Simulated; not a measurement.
# Na$_{3}$PaF$_{8}$ in the program, relaxation

Run with:

```bash
dft run input.yaml --threads 2 --pin off --max-ram 2560MiB --backend cpu --events-out ev --progress --plain --runs-dir out
```

The input file (plane waves):

```yaml
crystal:
  lattice:
    - [0.03831939, 5.76820037, 0.05151651]
    - [5.51778036, 0.03831939, -0.07349358]
    - [2.85130931, 2.85190853, -5.51601893]
  atoms:
    - { symbol: Pa, position: [0.961352, 0.985899, 0.016593] }
    - { symbol: Na, position: [0.26017, 0.750761, 0.501315] }
    - { symbol: Na, position: [0.785142, 0.284842, 0.485423] }
    - { symbol: Na, position: [0.542903, 0.527841, 0.986053] }
    - { symbol: F, position: [0.310028, 0.323411, 0.780826] }
    - { symbol: F, position: [0.316939, 0.865281, 0.777717] }
    - { symbol: F, position: [0.915768, 0.927724, 0.704358] }
    - { symbol: F, position: [0.845806, 0.3832, 0.787322] }
    - { symbol: F, position: [0.678702, 0.088462, 0.253829] }
    - { symbol: F, position: [0.648979, 0.655309, 0.226079] }
    - { symbol: F, position: [0.150262, 0.583055, 0.235012] }
    - { symbol: F, position: [0.088485, 0.084744, 0.287954] }
kpoints:
  mp_grid: { grid: [4, 4, 3], shift: [0.5, 0.5, 0.5] }
magnetization:
  spin_polarized: false
scf:
  occupations: { method: gaussian, width: 0.0475 }
  lower_state_search: "off"
hamiltonian:
  pseudopotentials: { kind: paw }
  xc: r2scan
basis:
  ecutwfc: 500
  fft_grid_basis: typed
relax:
  max_steps: 60
  cell: { p_target: 0.0 }
output:
  forces: true
  stress: true
  eigenvalues: true
  populations: true
  elf: true
  write_potential: true
  volumetric_format: npy
  dos:
    e_range: [-12, 8]
    de: 0.05
    projected: { site_lists: { F: [F], Na: [Na], Pa: [Pa] } }
  bader: false
checkpoint:
  read: saved_state
```

Origin of the cell: a known structure type with other elements, at an estimated volume, so it need not be a known compound.

The saved state is a converged single point of the same cell.

Steps («new basis» is an SCF on plane waves selected anew at the same cell):

```json
{"step": "1", "ΔF (meV/atom)": "0.0", "max force component (eV/Å)": "4.557", "P (GPa)": "-5.24", "volume (Å³)": "175.16", "SCF iterations": "8", "step was": "accepted"}
{"step": "2", "ΔF (meV/atom)": "-152.2", "max force component (eV/Å)": "0.886", "P (GPa)": "1.43", "volume (Å³)": "166.49", "SCF iterations": "8", "step was": "accepted"}
{"step": "3", "ΔF (meV/atom)": "-196.9", "max force component (eV/Å)": "0.136", "P (GPa)": "-0.97", "volume (Å³)": "162.65", "SCF iterations": "9", "step was": "accepted"}
{"step": "4", "ΔF (meV/atom)": "-201.5", "max force component (eV/Å)": "0.028", "P (GPa)": "-0.26", "volume (Å³)": "160.21", "SCF iterations": "8", "step was": "accepted"}
{"step": "5", "ΔF (meV/atom)": "-201.9", "max force component (eV/Å)": "0.003", "P (GPa)": "0.01", "volume (Å³)": "158.85", "SCF iterations": "7", "step was": "accepted"}
{"step": "6", "ΔF (meV/atom)": "-201.9", "max force component (eV/Å)": "0.001", "P (GPa)": "0.00", "volume (Å³)": "158.88", "SCF iterations": "7", "step was": "accepted"}
{"step": "7", "ΔF (meV/atom)": "-200.8", "max force component (eV/Å)": "0.001", "P (GPa)": "0.04", "volume (Å³)": "158.88", "SCF iterations": "8", "step was": "new basis"}
{"step": "8", "ΔF (meV/atom)": "-200.8", "max force component (eV/Å)": "0.000", "P (GPa)": "0.00", "volume (Å³)": "159.00", "SCF iterations": "6", "step was": "accepted"}
{"step": "9", "ΔF (meV/atom)": "-200.8", "max force component (eV/Å)": "0.000", "P (GPa)": "0.00", "volume (Å³)": "159.00", "SCF iterations": "5", "step was": "new basis"}
```

The starting structure.

Space group P1 (No. 1); the run's cell has a = 5.769 Å, b = 5.518 Å, c = 6.833 Å, α = 64.48°, β = 65.61°, γ = 89.23°. Shortest distances: F–Pa 2.05 Å, F–Na 2.11 Å, F–F 2.32 Å.

The relaxed structure.

Space group I4/mmm (No. 139); the run's cell has a = 5.422 Å, b = 5.422 Å, c = 6.629 Å, α = 65.86°, β = 65.86°, γ = 90.00°. Shortest distances: F–Pa 2.21 Å, F–Na 2.39 Å, F–F 2.55 Å.

```yaml
crystal:
  lattice:
    - [0.00000, 5.42205, 0.00005]
    - [5.42208, -0.00001, 0.00009]
    - [2.71090, 2.71101, -5.40841]
  atoms:
    - { symbol: Pa, position: [0.00038, 0.99671, 0.00354] }
    - { symbol: Na, position: [0.25038, 0.74670, 0.50354] }
    - { symbol: Na, position: [0.75038, 0.24672, 0.50354] }
    - { symbol: Na, position: [0.50038, 0.49671, 0.00354] }
    - { symbol: F, position: [0.35325, 0.34960, 0.76785] }
    - { symbol: F, position: [0.35328, 0.87936, 0.76801] }
    - { symbol: F, position: [0.88319, 0.87950, 0.76784] }
    - { symbol: F, position: [0.88301, 0.34958, 0.76801] }
    - { symbol: F, position: [0.64750, 0.11392, 0.23923] }
    - { symbol: F, position: [0.64748, 0.64385, 0.23907] }
    - { symbol: F, position: [0.11756, 0.64382, 0.23923] }
    - { symbol: F, position: [0.11775, 0.11405, 0.23907] }
```

```
Free energy lowered by  : 200.8 meV/atom
Volume change           : -9.22 %
Final pressure          : 0.00 GPa
Relaxation steps listed : 9
Gap on the mesh         : 5.02 eV
```

Caveats: no spin-orbit coupling, though heavy elements are present.

Time: 5.8 min on 2 threads of Arm Neoverse V1, on a shared host, peak memory 0.91 GiB, from a saved density.
